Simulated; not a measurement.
Level of theory: DFT PBE, scalar-relativistic, plane waves, PAW. All cells share a 420 eV cutoff and Γ-centred k meshes spaced about 0.3 Å⁻¹ or finer (0.25 for metals, 2π included). No spin polarisation in the final relaxations.

All energies are static (0 K, no zero-point motion). All come from trial cells, and lower structures may exist.

Question: These unrelaxed guesses for Zr2BeMo3 are each relaxed within their symmetry. Order them by the energy at which they end, lowest first.
A.

```
Zr Be Mo
1.0
     3.48919    0.00000    0.00000
     0.00000    3.48919    0.00000
     0.00000    0.00000    7.70121
Zr Be Mo
2 1 3
Cartesian
  0.0000 1.7446 5.6719
  1.7446 0.0000 2.0293
  0.0000 0.0000 0.0000
  1.7446 1.7446 0.0000
  0.0000 1.7446 2.9534
  1.7446 0.0000 4.7478
```

B.

```
Zr Be Mo
1.0
     3.45987    0.00000    0.00000
    -1.72993    2.99633    0.00000
     0.00000    0.00000    8.55717
Zr Be Mo
2 1 3
Direct
  0.33333 0.66667 0.67902
  0.66667 0.33333 0.32098
  0.00000 0.00000 0.00000
  0.33333 0.66667 0.14299
  0.66667 0.33333 0.85701
  0.00000 0.00000 0.50000
```

C.

```
Zr Be Mo
1.0
     3.35821    0.00000    0.00000
     0.00000    3.35821    0.00000
     0.00000    0.00000    7.30886
Zr Be Mo
2 1 3
Direct
  0.50000 0.50000 0.26656
  0.00000 0.00000 0.73394
  0.50000 0.50000 0.62362
  0.50000 0.00000 0.99831
  0.00000 0.50000 0.99831
  0.00000 0.00000 0.37926
```

Answer: C (ends in P4mm, 0 meV/atom), A (ends in P-4m2, 106 meV/atom), B (ends in P-3m1, 204 meV/atom). Even the lowest end lies +0.13 eV/atom against the elements.

With atoms moved at random, P4mm (by 93 meV/atom) fell into a lower structure. Without a clear test, and held by symmetry: P-4m2 and P-3m1.

Some candidate types were left out of the draw beforehand, so a known form may be missing.

Cost: 6 of the runs behind this (PBE cell relaxation; inputs of 6 atoms) took 33 s to 2.7 min of wall time each (median 74 s), on one thread of Arm Neoverse V1. Launch command: `dft run input.yaml --threads 1 --pin off --max-ram 2560MiB --backend cpu --events-out ev --progress --plain --runs-dir out`. The hosts were shared, and the program was a development build.
